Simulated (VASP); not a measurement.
The system is VSe.

```
CELL_PARAMETERS angstrom
3.31951 3.31951 0.00000
-3.31951 3.31951 0.00000
0.00000 0.00000 3.31951
ATOMIC_POSITIONS crystal
V 0.00000 0.00000 0.00000
V 0.50000 0.50000 0.00000
Se 0.50000 0.00000 0.50000
Se 0.00000 0.50000 0.50000
```

The cell comes from a database or a generator and needn't be the stable form of this composition.

Base run:

- Program: VASP 6.6.1
- Functional: PBE
- Potentials or basis: VASP PAW PBE potentials, release 64 (V_sv, Se)
- Cutoff: 520 eV
- k mesh: 4 × 4 × 6
- Occupations: gaussian, width 0.05 eV
- Spin: collinear spin, ferrimagnetic start
- Starting moments: [2.0, -1.0, 0.0, 0.0] μB
- Hubbard terms: V d U = 4 eV

Its results: band gap on the k mesh none (metal or under the smearing width); pressure 0.2 GPa; net moment 0.06 μB per cell; site moments V +2.79, -2.75; Se +0.01 μB.

The run is repeated on the same cell with these changes: hubbard terms from V d U = 4 eV to V d U = 2 eV; further incar settings from ALGO = Fast; EDIFF = 1e-06; NBANDS = 31 to ALGO = Normal; EDIFF = 1e-06. What comes out?

Band gap on the k mesh none (metal or under the smearing width); pressure -4.2 GPa; net moment 0.00 μB per cell; site moments V +2.62, -2.62; Se -0.00 μB.

Run times: of two timed runs behind this (PBE+U single point; inputs of 4 atoms), the shorter took 2.5 min of wall time and the longer 3.2 min, on one MPI rank of Intel Xeon Platinum 8259CL (Skylake/Cascade Lake). Launch command: `mpirun -np 1 vasp_std > vasp.out`. The hosts were shared with other jobs, which can slow a run.
